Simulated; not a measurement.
The calculation used DFT PBE, scalar-relativistic, plane waves, PAW. Settings: cutoff 420 eV, Γ-centred meshes spaced at most about 0.3 Å⁻¹ (2π included), Gaussian smearing. No spin polarisation.

These are static total energies at zero pressure.

Two relaxed structures of Zn3CdS4:

A.

```
CELL_PARAMETERS angstrom
5.56319 0.00000 0.00000
0.00000 5.56319 0.00000
0.00000 0.00000 5.56319
ATOMIC_POSITIONS crystal
Zn 0.00000 0.50000 0.50000
Zn 0.50000 0.00000 0.50000
Zn 0.50000 0.50000 0.00000
Cd 0.00000 0.00000 0.00000
S 0.26211 0.26211 0.26211
S 0.73789 0.73789 0.26211
S 0.26211 0.73789 0.73789
S 0.73789 0.26211 0.73789
```

B.

```
CELL_PARAMETERS angstrom
-2.78417 2.78417 5.54408
2.78417 -2.78417 5.54408
2.78417 2.78417 -5.54408
ATOMIC_POSITIONS crystal
Zn 0.75000 0.25000 0.50000
Zn 0.50000 0.50000 0.00000
Zn 0.25000 0.75000 0.50000
Cd 0.00000 0.00000 0.00000
S 0.86671 0.39593 0.00000
S 0.60408 0.60408 0.47079
S 0.39593 0.86671 0.00000
S 0.13329 0.13329 0.52921
```

Problem. Which would you expect to be lower, and how large is the difference?

Solution. B is lower, by 6 meV/atom. A has Zn and Cd ordered on zinc blende sites, space group P-43m (No. 215), 21.5 Å³/atom and a gap of 1.68 eV on its mesh; B has Zn and Cd ordered on zinc blende sites, space group I-42m (No. 121), 21.5 Å³/atom and a gap of 1.68 eV. In A, around Zn lie 4 S at 2.37 Å; Cd is surrounded by 4 S at 2.53 Å; S has 3 Zn at 2.37 Å and 1 Cd at 2.53 Å. In B, around Zn on a site of symmetry -4 lie 4 S at 2.37 Å; around Cd lie 4 S at 2.54 Å; S has 3 Zn at 2.36–2.37 Å and 1 Cd at 2.54 Å; 1 more site not described. Origin: A, reached from a Materials Project cell, among other starts; B, invented. Shaken at random and relaxed again, B came back.

Kohn–Sham gaps at this level usually fall short of measured ones. Cells without such a test can be saddle points.
